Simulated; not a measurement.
**W(100) with 4 layers of random W-Ru, 2x2: scattering by chemical disorder**

Wanted: resistance against the alloy's length, first W(100) with 4 layers of random W-Ru, 2x2.

Method: plane-wave DFT, PBE, PAW files; ballistic transport by layer matching (Landauer), zero bias; PAW set soft_1.

## 1. The starting structure

The cell holds 56 atoms: 54 W and 2 Ru. Cell: a = 6.330 Å, b = 6.330 Å, c = 22.154 Å, α = 90.0°, β = 90.0°, γ = 90.0°. It derives from W. Regions: lead, 40 atoms (40 W); scattering region, 16 atoms (14 W and 2 Ru). The structure is stacked along c, and the current runs across the ab planes.

## 2. With 4 alloy layers

In 4 layers a share of 0.125 of the sites is given to Ru at random. The layers about the cell's end stay perfect and serve as the lead. Energies from -0.05 to 0.05 eV in steps of 0.05 eV are too few for the program's thermal sum, so it prints no conductance; for a metal the transmission near the Fermi level serves, at a fraction of the cost.

File input.yaml:

```yaml
crystal:
  lattice:
    - [6.3296, 0.0, 0.0]
    - [0.0, 6.3296, 0.0]
    - [0.0, 0.0, 22.1536]
  atoms:
    - { symbol: W, position: [0.0, 0.0, 0.0357142857] }
    - { symbol: W, position: [0.0, 0.5, 0.0357142857] }
    - { symbol: W, position: [0.5, 0.0, 0.0357142857] }
    - { symbol: W, position: [0.5, 0.5, 0.0357142857] }
    - { symbol: W, position: [0.25, 0.25, 0.1071428571] }
    - { symbol: W, position: [0.25, 0.75, 0.1071428571] }
    - { symbol: W, position: [0.75, 0.25, 0.1071428571] }
    - { symbol: W, position: [0.75, 0.75, 0.1071428571] }
    - { symbol: W, position: [0.0, 0.0, 0.1785714286] }
    - { symbol: W, position: [0.0, 0.5, 0.1785714286] }
    - { symbol: W, position: [0.5, 0.0, 0.1785714286] }
    - { symbol: W, position: [0.5, 0.5, 0.1785714286] }
    - { symbol: W, position: [0.25, 0.25, 0.25] }
    - { symbol: W, position: [0.25, 0.75, 0.25] }
    - { symbol: W, position: [0.75, 0.25, 0.25] }
    - { symbol: W, position: [0.75, 0.75, 0.25] }
    - { symbol: W, position: [0.0, 0.0, 0.3214285714] }
    - { symbol: W, position: [0.0, 0.5, 0.3214285714] }
    - { symbol: W, position: [0.5, 0.0, 0.3214285714] }
    - { symbol: W, position: [0.5, 0.5, 0.3214285714] }
    - { symbol: W, position: [0.25, 0.25, 0.3928571429] }
    - { symbol: W, position: [0.25, 0.75, 0.3928571429] }
    - { symbol: W, position: [0.75, 0.25, 0.3928571429] }
    - { symbol: W, position: [0.75, 0.75, 0.3928571429] }
    - { symbol: W, position: [0.0, 0.0, 0.4642857143] }
    - { symbol: W, position: [0.0, 0.5, 0.4642857143] }
    - { symbol: W, position: [0.5, 0.0, 0.4642857143] }
    - { symbol: W, position: [0.5, 0.5, 0.4642857143] }
    - { symbol: W, position: [0.25, 0.25, 0.5357142857] }
    - { symbol: W, position: [0.25, 0.75, 0.5357142857] }
    - { symbol: W, position: [0.75, 0.25, 0.5357142857] }
    - { symbol: W, position: [0.75, 0.75, 0.5357142857] }
    - { symbol: Ru, position: [0.0, 0.0, 0.6071428571] }
    - { symbol: W, position: [0.0, 0.5, 0.6071428571] }
    - { symbol: W, position: [0.5, 0.0, 0.6071428571] }
    - { symbol: Ru, position: [0.5, 0.5, 0.6071428571] }
    - { symbol: W, position: [0.25, 0.25, 0.6785714286] }
    - { symbol: W, position: [0.25, 0.75, 0.6785714286] }
    - { symbol: W, position: [0.75, 0.25, 0.6785714286] }
    - { symbol: W, position: [0.75, 0.75, 0.6785714286] }
    - { symbol: W, position: [0.0, 0.0, 0.75] }
    - { symbol: W, position: [0.0, 0.5, 0.75] }
    - { symbol: W, position: [0.5, 0.0, 0.75] }
    - { symbol: W, position: [0.5, 0.5, 0.75] }
    - { symbol: W, position: [0.25, 0.25, 0.8214285714] }
    - { symbol: W, position: [0.25, 0.75, 0.8214285714] }
    - { symbol: W, position: [0.75, 0.25, 0.8214285714] }
    - { symbol: W, position: [0.75, 0.75, 0.8214285714] }
    - { symbol: W, position: [0.0, 0.0, 0.8928571429] }
    - { symbol: W, position: [0.0, 0.5, 0.8928571429] }
    - { symbol: W, position: [0.5, 0.0, 0.8928571429] }
    - { symbol: W, position: [0.5, 0.5, 0.8928571429] }
    - { symbol: W, position: [0.25, 0.25, 0.9642857143] }
    - { symbol: W, position: [0.25, 0.75, 0.9642857143] }
    - { symbol: W, position: [0.75, 0.25, 0.9642857143] }
    - { symbol: W, position: [0.75, 0.75, 0.9642857143] }
kpoints:
  mp_grid: { grid: [4, 4, 1] }
hamiltonian:
  xc: pbe
  pseudopotentials: { kind: paw, paw: { folder: soft_1 } }
scf:
  occupations: { method: fermi_dirac, width: 0.1 }
output:
  transmission: { leads: [[0, 4]], kmesh: [8, 8], e_range: [-0.05, 0.05], de: 0.05 }
  write_potential: true
  write_density: true
  volumetric_format: npy
```

Launch:

```console
$ dft run input.yaml --threads 4 --pin off --max-ram 15360MiB --backend cpu --events-out ev --progress --plain --runs-dir out
```

Numbers of over 12 decimals in the logs are rounded to 6 here.

What it wrote:

```text
Engine: dft, aarch64-unknown-linux-gnu
Pseudopotentials: kind: paw
Pseudopotential: W, paw, valence charge 14, recommended cutoff 420 eV (normal), soft_1/W.paw
Pseudopotential: Ru, paw, valence charge 16, recommended cutoff 420 eV (normal), soft_1/Ru.paw
Functional definition: PBE
  parameter kappa = 0.804
  parameter beta = 0.066725
  exchange = pbe_x(kappa = kappa, mu = beta*pi^2/3)
  correlation = pbe_c(beta = beta)
Crystal: 56 atoms, lattice volume = 887.558 Å³
Basis set: ecut = 420 eV, 17351 PW (Γ)
Bands: 473, of which v1, the nominal top of the filled ones, is band 394 counted from 1 (393 counted from 0)
Symmetry: 32 space group operations
Space group: P4/mmm (ITA 123), of the structure as read, at distance tolerance 9.6e-5 Å
k-points: 6 of 16
Non-local potential: W, projectors of the file, l = 0: 3, l = 1: 2, l = 2: 2, l = 3: 1
Non-local potential: Ru, projectors of the file, l = 0: 3, l = 1: 2, l = 2: 2, l = 3: 1
PAW form: soft (Blöchl's): semilocal exchange-correlation on the pseudo side does not see the compensation charge
PAW one-centre angular grid: W, 590 points (default); XC on 64 Gauss nodes
PAW one-centre angular grid: Ru, 590 points (default); XC on 64 Gauss nodes
Initial density: superposition of atomic densities (chi_scale 0.1, normalization cell, long waves kept (reshape's long-wave potential 0.78 eV rms))
Initial wavefunctions: pseudopotential atomic-orbital guess
Functional: x = pbe(κ = 0.804, μ = 0.219515), c = pbe(β = 0.066725)
SCF iter   1: F=—  HF=-572615.045371 eV  |F-HF|=—  |Δ(HF+E_count)|=         —  Δρ=6.83e-2  dr2=6.59e2  ethr=3.10e-3  ⟨swp⟩=5.0  Hψ=10430  notcnv=0
preconditioner: auto → Kerker (q_TF=auto, 2.675 Å⁻¹)  [metal: Δε(μ)=0.044 eV  Ē_g=5.272 eV  σ=0.100 eV  W_gap=0.11  n_scr=294 (ndim 8)  ℏωp=23.0 eV  f_vac=0.000  D(μ)=32.67/eV (n_scr^D=262)]
SCF iter   2: F=—  HF=-572603.568687 eV  |F-HF|=—  |Δ(HF+E_count)|=    1.15e1  Δρ=4.24e-2  dr2=3.16e2  ethr=3.10e-3  ⟨swp⟩=3.0  Hψ=4656  notcnv=0  defer=25
SCF iter   3: F=—  HF=-572595.924936 eV  |F-HF|=—  |Δ(HF+E_count)|=    7.64e0  Δρ=6.91e-3  dr2=6.45e0  ethr=3.10e-3  ⟨swp⟩=2.8  Hψ=7182  notcnv=0  defer=13
SCF iter   4: F=—  HF=-572595.712000 eV  |F-HF|=—  |Δ(HF+E_count)|=   2.13e-1  Δρ=1.58e-3  dr2=2.39e-1  ethr=8.19e-4  ⟨swp⟩=2.0  Hψ=3154  notcnv=0  defer=5
SCF iter   5: F=—  HF=-572595.705688 eV  |F-HF|=—  |Δ(HF+E_count)|=   6.31e-3  Δρ=6.58e-4  dr2=1.64e-2  ethr=3.03e-5  ⟨swp⟩=1.5  Hψ=2838  notcnv=0  defer=5
SCF iter   6: F=—  HF=-572595.704766 eV  |F-HF|=—  |Δ(HF+E_count)|=   9.22e-4  Δρ=1.23e-4  dr2=4.42e-4  ethr=2.08e-6  ⟨swp⟩=1.8  Hψ=4314  notcnv=0  defer=5
SCF iter   7: F=—  HF=-572595.704652 eV  |F-HF|=—  |Δ(HF+E_count)|=   1.14e-4  Δρ=2.91e-5  dr2=4.55e-5  ethr=5.61e-8  ⟨swp⟩=2.0  Hψ=4532  notcnv=0  defer=5
SCF iter   8: F=—  HF=-572595.704030 eV  |F-HF|=—  |Δ(HF+E_count)|=   6.23e-4  Δρ=6.27e-6  dr2=4.99e-6  ethr=5.77e-9  ⟨swp⟩=1.7  Hψ=2847  notcnv=0  defer=5
SCF iter   9: F=—  HF=-572595.704030 eV  |F-HF|=—  |Δ(HF+E_count)|=   2.49e-7  Δρ=1.71e-6  dr2=4.34e-7  ethr=6.33e-10  ⟨swp⟩=1.3  Hψ=2837  notcnv=0  defer=5
SCF iter  10: F=-572595.704030 eV  HF=-572595.704030 eV  |F-HF|=3.61e-9  |Δ(HF+E_count)|=   1.20e-8  Δρ=3.21e-7  dr2=3.94e-9  ethr=1.27e-11  ⟨swp⟩=5.5  Hψ=6000  notcnv=0
SCF 1 converged in 10 iterations: F = -572595.704030 eV  dr2 = 3.94e-9
  greatest PAW one-centre occupation: 1.000 electrons in one spin orbital (limit 2), on the Ru atom at site 35 (counted from 0), in its partial waves of l = 0
transmission: 51 of 450 steps passed
transmission: 90 of 450 steps passed
[...]
transmission: 450 of 450 steps passed
SCF converged after 10 iterations
Free energy (F): -572595.704030 eV
Harris-Foulkes:  -572595.704030 eV  (|F-HF|=3.61e-9)
Internal energy: -572594.510296 eV  (E = F + TS)
E sigma→0 (E₀):  -572595.107163 eV
Entropy (-TS):   -1.193734 eV (-21.317 meV/atom)
Fermi energy:    22.380524 eV
--- Per-component energies (eV) ---
  E_band       = -4762.480712
  E_kinetic    = 23686.942912
  E_local      = -32261.102901  (includes V_loc(G=0)·N_el)
  E_nonlocal   = -550.679631
  E_hartree    = 13316.107963
  E_xc         = -14796.164262
  E_vxc        = -12922.719027  (∫ρ·V_xc dr)
  E_paw        = -470206.984515  (= ΣΔE_a)
  E_vpaw       = -9347.146676  (= ΣTr[D̂ρ^β])
  E_aug_tail   = 0.009243  (compensation charges beyond the density's cutoff)
  E_ewald      = -91782.639104
  E_smearing   = -1.193734  (= −TS)
  E_closure    = 0.000000  (closes the sum)
  Σ components = -572595.704030   (vs F -572595.704030, Δ=0.00e0)
--- Band table (eV; the first three rows and the last of 6) ---
  k-point 0: bands = [... 390 lower, 22.2585, 22.2997, 22.2997, 22.3249, 22.3249, 22.3561, 22.4718, 22.5122, ... 75 higher]
  k-point 1: bands = [... 390 lower, 22.1388, 22.1700, 22.2518, 22.2560, 22.2965, 22.3262, 22.3781, 22.3881, ... 75 higher]
  k-point 2: bands = [... 390 lower, 22.2696, 22.2696, 22.4564, 22.4564, 22.5949, 22.5949, 22.6294, 22.6294, ... 75 higher]
  k-point 5: bands = [... 390 lower, 21.6505, 21.6505, 22.2757, 22.2757, 22.4712, 22.4712, 22.8968, 22.8968, ... 75 higher]
--- Transmission ---
  basis      : 349 plane waves across, 30 finite elements along
  points     : 15, standing for a mesh of 8 x 8
  energies   : 3 from -0.050000 to 0.050000 eV about the Fermi level, 0.050000 eV apart; the leads are filled to 0.000000 eV, and channels, transmission and decay are at 0.000000 eV
  crystal 0  : W4, at the sites [0, 4], period 1.5824 Å, over 20.57 Å; its Hamiltonian steps by up to 4.7 meV
    offset         : up to 0.0000 Å between an atom of the period and one for which it stands
    channels       : 5.656250e0 a spin
    conductance    : none, the energies end too early or step too widely for 300 K: set another output.transmission.e_range or a lower de, or, where they end at an eighth of basis.ecutwfc, a higher one
    slowest decay  : 0.0310 /Å at (0.5000, 0.5000)
  junction   : crystal 0 to crystal 0, 2.47 to 23.04 Å
    transmission   : 3.771406e0 a spin
    conductance    : none, the energies end too early or step too widely for 300 K: set another output.transmission.e_range or a lower de, or, where they end at an eighth of basis.ecutwfc, a higher one
```

It took 6.7 min on 4 threads of Arm Neoverse V1, shared host; peak memory 7.6 GiB; 23 min of CPU time.

This step gave:

| Property | Result |
| --- | --- |
| free energy | -572595.7040 eV |
| energy at zero smearing | -572595.1072 eV |
| Fermi energy | 22.38 eV |
| cell area | 40.06 Å² |
| transmission per spin nearest the Fermi level | 3.771 |
| open channels per spin nearest the Fermi level | 5.656 |
| step of the lead's potential | 4.7 meV |

Per spin. Table of transmission, zone mean by energy, zero at the Fermi level:

```csv
energy (eV),"transmission, zone mean"
-0.0500,3.85
0.0000,3.77
0.0500,3.79
```

Per spin. Table of open channels, zone mean, lead by energy, zero at the Fermi level:

```csv
energy (eV),"open channels, zone mean, lead"
-0.0500,5.03
0.0000,5.66
0.0500,5.53
```

Transmission over k1 and k2. At 0.0000 eV from the Fermi level.

Values, 8 rows by 8 columns:
```
 0.4  0.1  2.2  2.6  4.2  2.6  2.2  0.1
 2.0  2.2  1.8  3.8  6.3  3.8  1.8  2.2
 3.4  2.6  3.8  9.3 10.8  9.3  3.8  2.6
 3.8  4.2  6.3 10.8 11.1 10.8  6.3  4.2
 3.4  2.6  3.8  9.3 10.8  9.3  3.8  2.6
 2.0  2.2  1.8  3.8  6.3  3.8  1.8  2.2
 0.4  0.1  2.2  2.6  4.2  2.6  2.2  0.1
 0.0  0.4  2.0  3.4  3.8  3.4  2.0  0.4
```
Columns: k1 (b1) from -0.5 to 0.375; rows upwards: k2 (b2) from -0.5 to 0.375.

Open channels over k1 and k2. At 0.0000 eV from the Fermi level.

Ten even steps from '0' (0.0) to '9' (14.0):
```
10225220
12157512
22599952
55799975
22599952
12157512
10225220
01125211
```
Columns: k1 (b1) from -0.5 to 0.375; rows upwards: k2 (b2) from -0.5 to 0.375.

Over the solved energies the transmission per spin lies between 3.77 and 3.85, out of 5.41 channels of the lead on average (up to 5.66).

## 3. With 8 alloy layers

In 8 layers a share of 0.125 of the sites is given to Ru at random. A fresh draw is used; the growth of the resistance with length is what counts.

System of this step: W(100) with 8 layers of random W-Ru, 2x2. The cell holds 72 atoms: 68 W and 4 Ru. Its edges and angles: a = 6.330 Å, b = 6.330 Å, c = 28.483 Å, α = 90.0°, β = 90.0°, γ = 90.0°. It derives from W. Regions: lead, 40 atoms (40 W); scattering region, 32 atoms (28 W and 4 Ru). The structure is stacked along c, and the current runs across the ab planes.

File input.yaml:

```yaml
crystal:
  lattice:
    - [6.3296, 0.0, 0.0]
    - [0.0, 6.3296, 0.0]
    - [0.0, 0.0, 28.4832]
  atoms:
    - { symbol: W, position: [0.0, 0.0, 0.0277777778] }
    - { symbol: W, position: [0.0, 0.5, 0.0277777778] }
    - { symbol: W, position: [0.5, 0.0, 0.0277777778] }
    - { symbol: W, position: [0.5, 0.5, 0.0277777778] }
    - { symbol: W, position: [0.25, 0.25, 0.0833333333] }
    - { symbol: W, position: [0.25, 0.75, 0.0833333333] }
    - { symbol: W, position: [0.75, 0.25, 0.0833333333] }
    - { symbol: W, position: [0.75, 0.75, 0.0833333333] }
    - { symbol: W, position: [0.0, 0.0, 0.1388888889] }
    - { symbol: W, position: [0.0, 0.5, 0.1388888889] }
    - { symbol: W, position: [0.5, 0.0, 0.1388888889] }
    - { symbol: W, position: [0.5, 0.5, 0.1388888889] }
    - { symbol: W, position: [0.25, 0.25, 0.1944444444] }
    - { symbol: W, position: [0.25, 0.75, 0.1944444444] }
    - { symbol: W, position: [0.75, 0.25, 0.1944444444] }
    - { symbol: W, position: [0.75, 0.75, 0.1944444444] }
    - { symbol: W, position: [0.0, 0.0, 0.25] }
    - { symbol: W, position: [0.0, 0.5, 0.25] }
    - { symbol: W, position: [0.5, 0.0, 0.25] }
    - { symbol: W, position: [0.5, 0.5, 0.25] }
    - { symbol: W, position: [0.25, 0.25, 0.3055555556] }
    - { symbol: W, position: [0.25, 0.75, 0.3055555556] }
    - { symbol: Ru, position: [0.75, 0.25, 0.3055555556] }
    - { symbol: W, position: [0.75, 0.75, 0.3055555556] }
    - { symbol: W, position: [0.0, 0.0, 0.3611111111] }
    - { symbol: W, position: [0.0, 0.5, 0.3611111111] }
    - { symbol: W, position: [0.5, 0.0, 0.3611111111] }
    - { symbol: W, position: [0.5, 0.5, 0.3611111111] }
    - { symbol: W, position: [0.25, 0.25, 0.4166666667] }
    - { symbol: W, position: [0.25, 0.75, 0.4166666667] }
    - { symbol: W, position: [0.75, 0.25, 0.4166666667] }
    - { symbol: W, position: [0.75, 0.75, 0.4166666667] }
    - { symbol: W, position: [0.0, 0.0, 0.4722222222] }
    - { symbol: W, position: [0.0, 0.5, 0.4722222222] }
    - { symbol: W, position: [0.5, 0.0, 0.4722222222] }
    - { symbol: W, position: [0.5, 0.5, 0.4722222222] }
    - { symbol: Ru, position: [0.25, 0.25, 0.5277777778] }
    - { symbol: W, position: [0.25, 0.75, 0.5277777778] }
    - { symbol: W, position: [0.75, 0.25, 0.5277777778] }
    - { symbol: W, position: [0.75, 0.75, 0.5277777778] }
    - { symbol: W, position: [0.0, 0.0, 0.5833333333] }
    - { symbol: W, position: [0.0, 0.5, 0.5833333333] }
    - { symbol: W, position: [0.5, 0.0, 0.5833333333] }
    - { symbol: W, position: [0.5, 0.5, 0.5833333333] }
    - { symbol: W, position: [0.25, 0.25, 0.6388888889] }
    - { symbol: W, position: [0.25, 0.75, 0.6388888889] }
    - { symbol: Ru, position: [0.75, 0.25, 0.6388888889] }
    - { symbol: W, position: [0.75, 0.75, 0.6388888889] }
    - { symbol: W, position: [0.0, 0.0, 0.6944444444] }
    - { symbol: W, position: [0.0, 0.5, 0.6944444444] }
    - { symbol: W, position: [0.5, 0.0, 0.6944444444] }
    - { symbol: Ru, position: [0.5, 0.5, 0.6944444444] }
    - { symbol: W, position: [0.25, 0.25, 0.75] }
    - { symbol: W, position: [0.25, 0.75, 0.75] }
    - { symbol: W, position: [0.75, 0.25, 0.75] }
    - { symbol: W, position: [0.75, 0.75, 0.75] }
    - { symbol: W, position: [0.0, 0.0, 0.8055555556] }
    - { symbol: W, position: [0.0, 0.5, 0.8055555556] }
    - { symbol: W, position: [0.5, 0.0, 0.8055555556] }
    - { symbol: W, position: [0.5, 0.5, 0.8055555556] }
    - { symbol: W, position: [0.25, 0.25, 0.8611111111] }
    - { symbol: W, position: [0.25, 0.75, 0.8611111111] }
    - { symbol: W, position: [0.75, 0.25, 0.8611111111] }
    - { symbol: W, position: [0.75, 0.75, 0.8611111111] }
    - { symbol: W, position: [0.0, 0.0, 0.9166666667] }
    - { symbol: W, position: [0.0, 0.5, 0.9166666667] }
    - { symbol: W, position: [0.5, 0.0, 0.9166666667] }
    - { symbol: W, position: [0.5, 0.5, 0.9166666667] }
    - { symbol: W, position: [0.25, 0.25, 0.9722222222] }
    - { symbol: W, position: [0.25, 0.75, 0.9722222222] }
    - { symbol: W, position: [0.75, 0.25, 0.9722222222] }
    - { symbol: W, position: [0.75, 0.75, 0.9722222222] }
kpoints:
  mp_grid: { grid: [4, 4, 1] }
hamiltonian:
  xc: pbe
  pseudopotentials: { kind: paw, paw: { folder: soft_1 } }
scf:
  occupations: { method: fermi_dirac, width: 0.1 }
output:
  transmission: { leads: [[0, 4]], kmesh: [8, 8], e_range: [-0.05, 0.05], de: 0.05 }
  write_potential: true
  write_density: true
  volumetric_format: npy
```

What it wrote:

```text
[...]
Crystal: 72 atoms, lattice volume = 1141.146 Å³
Basis set: ecut = 420 eV, 22299 PW (Γ)
Bands: 610, of which v1, the nominal top of the filled ones, is band 508 counted from 1 (507 counted from 0)
Symmetry: 1 space group operations
[...]
k-points: 10 of 16 (time reversal used)
[...]
SCF iter   1: F=—  HF=-729783.808485 eV  |F-HF|=—  |Δ(HF+E_count)|=         —  Δρ=7.29e-2  dr2=1.86e3  ethr=3.10e-3  ⟨swp⟩=4.8  Hψ=22678  notcnv=0
[...]
SCF iter  11: F=-729755.162191 eV  HF=-729755.162191 eV  |F-HF|=5.36e-9  |Δ(HF+E_count)|=   7.68e-9  Δρ=3.05e-7  dr2=5.07e-9  ethr=9.84e-12  ⟨swp⟩=6.9  Hψ=13073  notcnv=0
SCF 1 converged in 11 iterations: F = -729755.162191 eV  dr2 = 5.07e-9
[...]
transmission: 156 of 1496 steps passed
transmission: 306 of 1496 steps passed
[...]
transmission: 1496 of 1496 steps passed
SCF converged after 11 iterations
Free energy (F): -729755.162191 eV
[...]
Internal energy: -729753.626877 eV  (E = F + TS)
E sigma→0 (E₀):  -729754.394534 eV
Entropy (-TS):   -1.535314 eV (-21.324 meV/atom)
Fermi energy:    22.284467 eV
[...]
--- Band table (eV; the first three rows and the last of 10) ---
  k-point 0: bands = [... 504 lower, 22.1609, 22.1786, 22.1846, 22.2110, 22.3972, 22.4593, 22.4709, 22.4740, ... 98 higher]
  k-point 1: bands = [... 504 lower, 22.1165, 22.1298, 22.1496, 22.1714, 22.2050, 22.2332, 22.2473, 22.2679, ... 98 higher]
  k-point 2: bands = [... 504 lower, 22.2107, 22.2339, 22.2765, 22.3299, 22.3412, 22.3572, 22.4025, 22.4383, ... 98 higher]
  k-point 9: bands = [... 504 lower, 22.1660, 22.2099, 22.2954, 22.3325, 22.4761, 22.6211, 22.8283, 22.8300, ... 98 higher]
--- Transmission ---
  basis      : 349 plane waves across, 44 finite elements along
  points     : 34, standing for a mesh of 8 x 8
[...]
channels       : 5.031250e0 a spin
[...]
slowest decay  : 0.0398 /Å at (0.5000, 0.5000)
  junction   : crystal 0 to crystal 0, 0.70 to 27.60 Å
    transmission   : 3.208073e0 a spin
[...]
```

Elapsed: 25 min, on 4 threads; peak memory 8 GiB.

This step gave:

```yaml
free_energy: -729755.1622 eV
energy_at_zero_smearing: -729754.3945 eV
fermi_energy: 22.28 eV
transmission_per_spin_nearest_the_fermi_level: 3.208
open_channels_per_spin_nearest_the_fermi_level: 5.031
step_of_the_lead_s_potential: 15.8 meV
```

Per spin. The transmission, zone mean by energy, zero at the Fermi level:

```csv
energy (eV),"transmission, zone mean"
-0.0500,3.22
0.0000,3.21
0.0500,3.35
```

Over the solved energies the transmission per spin lies between 3.21 and 3.35, out of 5.11 channels of the lead on average (up to 5.66).

(Continued in part 2 of 2.)

[Logs are printed without paths, hosts, clocks, repeated set-up lines and the standing remarks that a program may print on its own settings, such as how far it seeks lower states.]

[Hosts, paths, dates, database ids (printed as entryN), source tags and the programs' standing remarks are cut or masked in the printed files.]
